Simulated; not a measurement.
All numbers below come from DFT PBE, scalar-relativistic, plane waves, PAW, and for the lanthanide a 4f-in-core norm-conserving potential. Settings: cutoff 630 eV, Γ-centred meshes spaced at most about 0.3 Å⁻¹, and about 0.25 Å⁻¹ or finer for metals (2π included), Gaussian smearing. No spin polarisation.

These are static total energies at zero pressure.

Compare these two cells of Dy2BiP3, each relaxed at this level.

A.

```xyz
6
Lattice="4.5252 0.0000 0.0000 -2.2626 3.9190 0.0000 0.0000 0.0000 7.6921" Properties=species:S:1:pos:R:3 pbc="T T T"
Dy    0.0000    2.6126    2.2197
Dy    0.0000    2.6126    5.4723
Bi    2.2626    1.3063    0.0000
P     2.2626    1.3063    3.8460
P     0.0000    0.0000    0.0000
P     0.0000    0.0000    3.8460
```

B.

```xyz
6
Lattice="9.2614 0.0000 0.0000 -4.6307 8.0206 0.0000 0.0000 0.0000 2.8574" Properties=species:S:1:pos:R:3 pbc="T T T"
Dy    0.0000    5.3470    1.4287
Dy    4.6307    2.6735    1.4287
Bi    0.0000    0.0000    0.0000
P     4.6307    0.0000    1.4287
P    -2.3153    4.0103    1.4287
P     2.3153    4.0103    1.4287
```

Problem. Which form is favoured at zero pressure, and by what margin per atom?

Solution. A is lower, by 0.85 eV/atom. A has space group P-6m2 (No. 187), 22.7 Å³/atom and no gap on its mesh; B has space group P6/mmm (No. 191), 35.4 Å³/atom and no gap. Counting P atoms around Bi and Dy (those within 1.25 times the shortest such distance or 1.15 times the sum of covalent radii, 1.27 where that leaves under three; a plus sign parts nearer from farther groups; the shortest distance is added where it exceeds 1.18 times the sum of covalent radii), A has Dy 6+3, Bi 3 and B has Dy 3, Bi 12 from 4.8 Å. The denser one is the lower, and pressure would at first widen the difference. In A, around Dy lie 6 P at 3.08 Å, 1 Dy at 3.25 Å, 3 Bi at 3.43 Å and 3 P at 3.43 Å; Bi is surrounded by 3 P at 2.61 Å and 6 Dy at 3.43 Å; P on its first site is surrounded by 3 P at 2.61 Å and 6 Dy at 3.08 Å; 2 more sites not described. In B, Dy is surrounded by 3 P at 2.67 Å and 2 Dy at 2.86 Å; around Bi lie 2 Bi at 2.86 Å; around P lie 2 Dy at 2.67 Å and 2 P at 2.86 Å. Both come from invented guesses. The lowest form computed isn't among them: it has space group P6/mmm (No. 191), 23.3 Å³/atom and lies 207 meV/atom below the best shown.

Spin–orbit coupling, which can matter for Bi, is left out. Cells relaxed within their symmetry can be saddle points. Some types were kept out of the candidates beforehand, so the set may lack a known form.

The lanthanide is trivalent by construction, without f bands, f moments or other valences.
